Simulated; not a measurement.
# Transmission past a defect: zigzag graphene nanoribbon (N = 5, H edges), N in place of one edge or surface C, part 3 of 4

What does the defect do to the conductance?

DFT PBE, plane waves, PAW; relaxation of a wire's period (the session's first sound run).

So far, conductance of the lead as this run defines it (G₀): step 3 (the perfect wire) 2.3e-4.

**4. Relaxation of the scattering region**

This step: DFT PBE, plane waves, PAW; relaxation of a junction in a wire, ends held.

System of this step: zigzag graphene nanoribbon (N = 5, H edges), N in place of one edge or surface C. The cell holds 108 atoms: 18 H, 89 C and 1 N. Its edges and angles: a = 18.370 Å, b = 7.000 Å, c = 22.170 Å, α = 90.0°, β = 90.0°, γ = 90.0°. Regions: held atoms, 72 atoms (12 H and 60 C); free atoms, 36 atoms (6 H, 29 C and 1 N). Vacuum lies along a and b. The structure's axis is c.

36 atoms at the defect are free to relax, while 72 stay where the perfect wire has them, so that the ends still repeat as a lead.

Contents of input.yaml:

```yaml
crystal:
  lattice:
    - [18.37, 0.0, 0.0]
    - [0.0, 7.0, 0.0]
    - [0.0, 0.0, 22.1702817867]
  atoms:
    - { symbol: H, position: [0.18914904, 0.5, 0.0] }
    - { symbol: C, position: [0.248602645, 0.5, 0.0], spin: 0.16 }
    - { symbol: C, position: [0.402733647, 0.5, 0.0] }
    - { symbol: C, position: [0.480711591, 0.5, 0.0] }
    - { symbol: C, position: [0.635725333, 0.5, 0.0], spin: -0.09 }
    - { symbol: C, position: [0.714301068, 0.5, 0.0], spin: 0.07 }
    - { symbol: C, position: [0.285698967, 0.5, 0.055555556], spin: -0.07 }
    - { symbol: C, position: [0.364274613, 0.5, 0.055555556], spin: 0.09 }
    - { symbol: C, position: [0.51928828, 0.5, 0.055555556] }
    - { symbol: C, position: [0.597266255, 0.5, 0.055555556] }
    - { symbol: C, position: [0.751397446, 0.5, 0.055555556], spin: -0.16 }
    - { symbol: H, position: [0.810851115, 0.5, 0.055555556] }
    - { symbol: H, position: [0.18914904, 0.5, 0.111111111] }
    - { symbol: C, position: [0.248602645, 0.5, 0.111111111], spin: 0.16 }
    - { symbol: C, position: [0.402733647, 0.5, 0.111111111] }
    - { symbol: C, position: [0.480711591, 0.5, 0.111111111] }
    - { symbol: C, position: [0.635725333, 0.5, 0.111111111], spin: -0.09 }
    - { symbol: C, position: [0.714301068, 0.5, 0.111111111], spin: 0.07 }
    - { symbol: C, position: [0.285698967, 0.5, 0.166666667], spin: -0.07 }
    - { symbol: C, position: [0.364274613, 0.5, 0.166666667], spin: 0.09 }
    - { symbol: C, position: [0.51928828, 0.5, 0.166666667] }
    - { symbol: C, position: [0.597266255, 0.5, 0.166666667] }
    - { symbol: C, position: [0.751397446, 0.5, 0.166666667], spin: -0.16 }
    - { symbol: H, position: [0.810851115, 0.5, 0.166666667] }
    - { symbol: H, position: [0.18914904, 0.5, 0.222222222] }
    - { symbol: C, position: [0.248602645, 0.5, 0.222222222], spin: 0.16 }
    - { symbol: C, position: [0.402733647, 0.5, 0.222222222] }
    - { symbol: C, position: [0.480711591, 0.5, 0.222222222] }
    - { symbol: C, position: [0.635725333, 0.5, 0.222222222], spin: -0.09 }
    - { symbol: C, position: [0.714301068, 0.5, 0.222222222], spin: 0.07 }
    - { symbol: C, position: [0.285698967, 0.5, 0.277777778], spin: -0.07 }
    - { symbol: C, position: [0.364274613, 0.5, 0.277777778], spin: 0.09 }
    - { symbol: C, position: [0.51928828, 0.5, 0.277777778] }
    - { symbol: C, position: [0.597266255, 0.5, 0.277777778] }
    - { symbol: C, position: [0.751397446, 0.5, 0.277777778], spin: -0.16 }
    - { symbol: H, position: [0.810851115, 0.5, 0.277777778] }
    - { symbol: H, position: [0.18914904, 0.5, 0.333333333] }
    - { symbol: C, position: [0.248602645, 0.5, 0.333333333], spin: 0.16 }
    - { symbol: C, position: [0.402733647, 0.5, 0.333333333] }
    - { symbol: C, position: [0.480711591, 0.5, 0.333333333] }
    - { symbol: C, position: [0.635725333, 0.5, 0.333333333], spin: -0.09 }
    - { symbol: C, position: [0.714301068, 0.5, 0.333333333], spin: 0.07 }
    - { symbol: C, position: [0.285698967, 0.5, 0.388888889], spin: -0.07 }
    - { symbol: C, position: [0.364274613, 0.5, 0.388888889], spin: 0.09 }
    - { symbol: C, position: [0.51928828, 0.5, 0.388888889] }
    - { symbol: C, position: [0.597266255, 0.5, 0.388888889] }
    - { symbol: C, position: [0.751397446, 0.5, 0.388888889], spin: -0.16 }
    - { symbol: H, position: [0.810851115, 0.5, 0.388888889] }
    - { symbol: H, position: [0.18914904, 0.5, 0.444444444] }
    - { symbol: "N", position: [0.248602645, 0.5, 0.444444444], spin: 0.3 }
    - { symbol: C, position: [0.402733647, 0.5, 0.444444444] }
    - { symbol: C, position: [0.480711591, 0.5, 0.444444444] }
    - { symbol: C, position: [0.635725333, 0.5, 0.444444444], spin: -0.09 }
    - { symbol: C, position: [0.714301068, 0.5, 0.444444444], spin: 0.07 }
    - { symbol: C, position: [0.285698967, 0.5, 0.5], spin: -0.07 }
    - { symbol: C, position: [0.364274613, 0.5, 0.5], spin: 0.09 }
    - { symbol: C, position: [0.51928828, 0.5, 0.5] }
    - { symbol: C, position: [0.597266255, 0.5, 0.5] }
    - { symbol: C, position: [0.751397446, 0.5, 0.5], spin: -0.16 }
    - { symbol: H, position: [0.810851115, 0.5, 0.5] }
    - { symbol: H, position: [0.18914904, 0.5, 0.555555556] }
    - { symbol: C, position: [0.248602645, 0.5, 0.555555556], spin: 0.16 }
    - { symbol: C, position: [0.402733647, 0.5, 0.555555556] }
    - { symbol: C, position: [0.480711591, 0.5, 0.555555556] }
[... 4 lines left out ...]
    - { symbol: C, position: [0.51928828, 0.5, 0.611111111] }
    - { symbol: C, position: [0.597266255, 0.5, 0.611111111] }
[... 1 line left out ...]
    - { symbol: H, position: [0.810851115, 0.5, 0.611111111] }
    - { symbol: H, position: [0.18914904, 0.5, 0.666666667] }
[... 1 line left out ...]
    - { symbol: C, position: [0.402733647, 0.5, 0.666666667] }
    - { symbol: C, position: [0.480711591, 0.5, 0.666666667] }
[... 4 lines left out ...]
    - { symbol: C, position: [0.51928828, 0.5, 0.722222222] }
    - { symbol: C, position: [0.597266255, 0.5, 0.722222222] }
[... 1 line left out ...]
    - { symbol: H, position: [0.810851115, 0.5, 0.722222222] }
    - { symbol: H, position: [0.18914904, 0.5, 0.777777778] }
[... 1 line left out ...]
    - { symbol: C, position: [0.402733647, 0.5, 0.777777778] }
    - { symbol: C, position: [0.480711591, 0.5, 0.777777778] }
[... 3 lines left out ...]
    - { symbol: C, position: [0.364274613, 0.5, 0.833333333], spin: 0.09 }
    - { symbol: C, position: [0.51928828, 0.5, 0.833333333] }
    - { symbol: C, position: [0.597266255, 0.5, 0.833333333] }
    - { symbol: C, position: [0.751397446, 0.5, 0.833333333], spin: -0.16 }
    - { symbol: H, position: [0.810851115, 0.5, 0.833333333] }
    - { symbol: H, position: [0.18914904, 0.5, 0.888888889] }
    - { symbol: C, position: [0.248602645, 0.5, 0.888888889], spin: 0.16 }
    - { symbol: C, position: [0.402733647, 0.5, 0.888888889] }
    - { symbol: C, position: [0.480711591, 0.5, 0.888888889] }
    - { symbol: C, position: [0.635725333, 0.5, 0.888888889], spin: -0.09 }
    - { symbol: C, position: [0.714301068, 0.5, 0.888888889], spin: 0.07 }
    - { symbol: C, position: [0.285698967, 0.5, 0.944444444], spin: -0.07 }
    - { symbol: C, position: [0.364274613, 0.5, 0.944444444], spin: 0.09 }
    - { symbol: C, position: [0.51928828, 0.5, 0.944444444] }
    - { symbol: C, position: [0.597266255, 0.5, 0.944444444] }
    - { symbol: C, position: [0.751397446, 0.5, 0.944444444], spin: -0.16 }
    - { symbol: H, position: [0.810851115, 0.5, 0.944444444] }
magnetization:
  spin_polarized: true
kpoints:
  mp_grid: { grid: [1, 1, 2] }
scf:
  occupations: { method: fermi_dirac, width: 0.1 }
hamiltonian:
  xc: pbe
relax:
  constraints:
    - { sites: [0, 1, 2, 3, 4, 5, 6, 7, 8, 9, 10, 11, 12, 13, 14, 15, 16, 17, 18, 19, 20, 21, 22, 23, 24, 25, 26, 27, 28, 29, 30, 31, 32, 33, 34, 35, 72, 73, 74, 75, 76, 77, 78, 79, 80, 81, 82, 83, 84, 85, 86, 87, 88, 89, 90, 91, 92, 93, 94, 95, 96, 97, 98, 99, 100, 101, 102, 103, 104, 105, 106, 107] }
  f_tol: 0.04
  max_steps: 35
```

Command:

```sh
$ dft run input.yaml --threads 16 --pin off --max-ram 61440MiB --backend cuda --events-out ev --progress --plain --runs-dir out
```

Numbers of over 12 decimals in the logs are rounded to 6 here.

The program printed:

```text
Warning: crystal.symmetry: narrowed to the stabiliser of the relax constraints — unitary ops 4 → 2; lowered at sites 30, 31, 32, 33, 34, 35, 66, 67, 68, 69, 70, 71 (the operations that carried what is held of a site onto what its image site leaves free; the constrained walk keeps no symmetry that its constraints do not admit)
[...]
Crystal: 108 atoms, lattice volume = 2850.877 Å³
Basis set: ecut = 420 eV, 55805 PW (Γ), exchange–correlation on 250×96×300 points (8 copies of the dense FFT grid, shifted against one another)
Bands: 301, of which v1, the nominal top of the filled ones, is band 190 counted from 1 (189 counted from 0)
Symmetry: 2 space group operations
k-points: 2
[...]
Starting moments: Σ|m| = 5.9 μB on 54 of 108 sites
[...]
SCF iter   1: F=—  HF=-23061.425401 eV  |F-HF|=—  |Δ(HF+E_count)|=         —  Δρ=3.70e-2 (↑3.68e-2 ↓3.70e-2)  dr2=1.55e2  dr2_m=9.36e-2  M=-0.324 μB ∫|m|=2.508 μB  β_m=0.30  ethr=3.10e-3  ⟨swp⟩=5.0  Hψ=5287  notcnv=0  defer=240
[...]
spin=Collinear: LDOS preconditioning applied to the charge; magnetization (m = ρ↑ − ρ↓) channel mixes plain (no charge-response kernel on spin).
SCF iter   2: F=—  HF=-23021.277447 eV  |F-HF|=—  |Δ(HF+E_count)|=    4.01e1  Δρ=2.31e-2 (↑2.30e-2 ↓2.31e-2)  dr2=5.78e1  dr2_m=5.58e-2  M=-0.394 μB ∫|m|=2.447 μB  β_m=0.30  ethr=3.10e-3  ⟨swp⟩=3.0  Hψ=2277  notcnv=0  defer=356
[...]
SCF iter  17: F=—  HF=-23000.173174 eV  |F-HF|=—  |Δ(HF+E_count)|=   1.55e-3  Δρ=2.90e-4 (↑2.90e-4 ↓2.77e-4)  dr2=3.56e-5  dr2_m=2.11e-3  M=-0.958 μB ∫|m|=3.555 μB  β_m=0.30  ethr=3.00e-9  ⟨swp⟩=4.0  Hψ=3235  notcnv=0
[...]
spin-set hold released at iteration 17 (site moments' squared step at or under half its running peak, from the soft ceiling on): the magnetisation degrees of freedom join the quasi-Newton model from the next iteration; the mixer history was flushed
SCF iter  18: F=—  HF=-23000.174559 eV  |F-HF|=—  |Δ(HF+E_count)|=   1.39e-3  Δρ=2.78e-4 (↑2.78e-4 ↓2.58e-4)  dr2=8.06e-5  dr2_m=1.88e-3  M=-0.974 μB ∫|m|=3.635 μB  β_m=0.22  ethr=3.00e-9  ⟨swp⟩=4.0  Hψ=3185  notcnv=0
[...]
SCF iter  25: F=-23000.183749 eV  HF=-23000.183749 eV  |F-HF|=4.90e-7  |Δ(HF+E_count)|=   4.41e-6  Δρ=2.83e-6 (↑2.83e-6 ↓2.44e-6)  dr2=7.15e-7  dr2_m=1.05e-7  M=-1.002 μB ∫|m|=4.744 μB  ethr=8.51e-10  ⟨swp⟩=3.0  Hψ=2725  notcnv=0
SCF 1 converged in 25 iterations: F = -23000.183749 eV  dr2 = 7.15e-7
[...]
relax step   1: F+E_penalty+E_count = -23000.18374857 eV  Δ(F+E_penalty+E_count) = +0.000e0 eV  max|allowed force component| = 2.697e0 eV/Å  Δτ_max = 0.0000 Å  (25 SCF iters, dr2 threshold 4.00e-5 eV, accepted)
[...]
SCF 2 converged in 8 iterations: F = -23000.358113 eV  dr2 = 6.24e-6
[...]
relax step   2: F+E_penalty+E_count = -23000.35811297 eV  Δ(F+E_penalty+E_count) = -1.744e-1 eV  max|allowed force component| = 8.435e-1 eV/Å  Δτ_max = 0.1017 Å  (8 SCF iters, dr2 threshold 1.00e-4 eV, accepted)
[...]
SCF 3 converged in 8 iterations: F = -23000.377900 eV  dr2 = 1.73e-6
[...]
relax step   3: F+E_penalty+E_count = -23000.37789980 eV  Δ(F+E_penalty+E_count) = -1.979e-2 eV  max|allowed force component| = 1.696e-1 eV/Å  Δτ_max = 0.0435 Å  (8 SCF iters, dr2 threshold 4.45e-5 eV, accepted)
[...]
relax step   4: F+E_penalty+E_count = -23000.37821451 eV  Δ(F+E_penalty+E_count) = -3.147e-4 eV  max|allowed force component| = 3.804e-2 eV/Å  Δτ_max = 0.0025 Å  (10 SCF iters, dr2 threshold 1.80e-6 eV, accepted)
[...]
SCF 5 converged in 6 iterations: F = -23000.378215 eV  dr2 = 1.58e-8
relax step   5: F+E_penalty+E_count = -23000.37821461 eV  Δ(F+E_penalty+E_count) = -9.934e-8 eV  max|allowed force component| = 3.809e-2 eV/Å  Δτ_max = 0.0000 Å  (6 SCF iters, accepted)
SCF converged after 6 iterations
[...]
- { symbol: H, position: [0.189477, 0.5, 0.335080] }
    - { symbol: C, position: [0.248948, 0.5, 0.334579] }
    - { symbol: C, position: [0.402824, 0.5, 0.333233] }
    - { symbol: C, position: [0.480793, 0.5, 0.333349] }
    - { symbol: C, position: [0.635768, 0.5, 0.333323] }
    - { symbol: C, position: [0.714349, 0.5, 0.333339] }
    - { symbol: C, position: [0.286859, 0.5, 0.388672] }
    - { symbol: C, position: [0.364832, 0.5, 0.388909] }
    - { symbol: C, position: [0.519415, 0.5, 0.388827] }
    - { symbol: C, position: [0.597350, 0.5, 0.388862] }
    - { symbol: C, position: [0.751384, 0.5, 0.388890] }
    - { symbol: H, position: [0.810836, 0.5, 0.388890] }
    - { symbol: H, position: [0.197035, 0.5, 0.444365] }
    - { symbol: N, position: [0.252236, 0.5, 0.444395] }
    - { symbol: C, position: [0.403283, 0.5, 0.444472] }
    - { symbol: C, position: [0.480934, 0.5, 0.444477] }
    - { symbol: C, position: [0.635766, 0.5, 0.444470] }
    - { symbol: C, position: [0.714332, 0.5, 0.444464] }
    - { symbol: C, position: [0.286774, 0.5, 0.500148] }
    - { symbol: C, position: [0.364766, 0.5, 0.500014] }
    - { symbol: C, position: [0.519375, 0.5, 0.500137] }
    - { symbol: C, position: [0.597331, 0.5, 0.500076] }
    - { symbol: C, position: [0.751398, 0.5, 0.500030] }
    - { symbol: H, position: [0.810850, 0.5, 0.500025] }
    - { symbol: H, position: [0.189273, 0.5, 0.553629] }
    - { symbol: C, position: [0.248742, 0.5, 0.554188] }
    - { symbol: C, position: [0.402678, 0.5, 0.555737] }
    - { symbol: C, position: [0.480713, 0.5, 0.555615] }
    - { symbol: C, position: [0.635780, 0.5, 0.555594] }
    - { symbol: C, position: [0.714367, 0.5, 0.555578] }
    - { symbol: C, position: [0.285425, 0.5, 0.610991] }
    - { symbol: C, position: [0.363936, 0.5, 0.611169] }
    - { symbol: C, position: [0.519324, 0.5, 0.611153] }
    - { symbol: C, position: [0.597278, 0.5, 0.611133] }
    - { symbol: C, position: [0.751414, 0.5, 0.611146] }
    - { symbol: H, position: [0.810865, 0.5, 0.611179] }
    - { symbol: H, position: [0.18914904, 0.5, 0.666667] }
    - { symbol: C, position: [0.248603, 0.5, 0.666667] }
    - { symbol: C, position: [0.402733647, 0.5, 0.666667] }
    - { symbol: C, position: [0.480712, 0.5, 0.666667] }
    - { symbol: C, position: [0.635725333, 0.5, 0.666667] }
    - { symbol: C, position: [0.714301068, 0.5, 0.666667] }
    - { symbol: C, position: [0.285698967, 0.5, 0.722222] }
    - { symbol: C, position: [0.364275, 0.5, 0.722222] }
    - { symbol: C, position: [0.51928828, 0.5, 0.722222] }
    - { symbol: C, position: [0.597266255, 0.5, 0.722222] }
    - { symbol: C, position: [0.751397, 0.5, 0.722222] }
    - { symbol: H, position: [0.810851115, 0.5, 0.722222] }
    - { symbol: H, position: [0.18914904, 0.5, 0.777778] }
    - { symbol: C, position: [0.248603, 0.5, 0.777778] }
[...]
- { symbol: C, position: [0.597266255, 0.5, 0.833333] }
    - { symbol: C, position: [0.751397, 0.5, 0.833333] }
    - { symbol: H, position: [0.810851115, 0.5, 0.833333] }
    - { symbol: H, position: [0.18914904, 0.5, 0.888889] }
    - { symbol: C, position: [0.248603, 0.5, 0.888889] }
    - { symbol: C, position: [0.402733647, 0.5, 0.888889] }
    - { symbol: C, position: [0.480712, 0.5, 0.888889] }
    - { symbol: C, position: [0.635725333, 0.5, 0.888889] }
    - { symbol: C, position: [0.714301068, 0.5, 0.888889] }
    - { symbol: C, position: [0.285698967, 0.5, 0.944444] }
    - { symbol: C, position: [0.364275, 0.5, 0.944444] }
    - { symbol: C, position: [0.51928828, 0.5, 0.944444] }
    - { symbol: C, position: [0.597266255, 0.5, 0.944444] }
    - { symbol: C, position: [0.751397, 0.5, 0.944444] }
    - { symbol: H, position: [0.810851115, 0.5, 0.944444] }
```

The job ended after 10 s (1 × NVIDIA GB200 with 16 threads of Arm Neoverse V2, shared host; peak memory 1.9 GiB; 31 s of CPU time).

Relaxation path:

```csv
step,energy less that of the first step (eV),largest force component (eV/Å)
1,0.0000,2.6969
2,-0.1744,0.8435
3,-0.1942,0.1696
4,-0.1945,0.0380
5,-0.1945,0.0381
```

The atoms that moved most (Å):

```csv
atom,dx,dy,dz,length
H49,0.145,0.000,-0.002,0.145
N50,0.067,0.000,-0.001,0.067
H61,0.002,0.000,-0.043,0.043
H37,0.006,0.000,0.039,0.039
C62,0.003,0.000,-0.030,0.030
C38,0.006,0.000,0.028,0.028
C43,0.021,0.000,-0.005,0.022
C55,0.020,0.000,0.003,0.020
```

Numbers from this step:

```yaml
energy_at_zero_smearing: -23000.2569 eV
total_moment: -1.014 μB
absolute_moment: 4.707 μB
```

The largest force component on a free atom ends at 0.038 eV/Å, under the limit of 0.04. N ends nearest to H at 1.01 Å, C at 1.39 Å and C at 1.39 Å.

(Part 3 of 4 ends here.)

[Logs are printed without paths, hosts, clocks, repeated set-up lines and the standing remarks that a program may print on its own settings, such as how far it seeks lower states.]

[Hosts, paths, dates, database ids (printed as entryN), source tags and the programs' standing remarks are cut or masked in the printed files.]
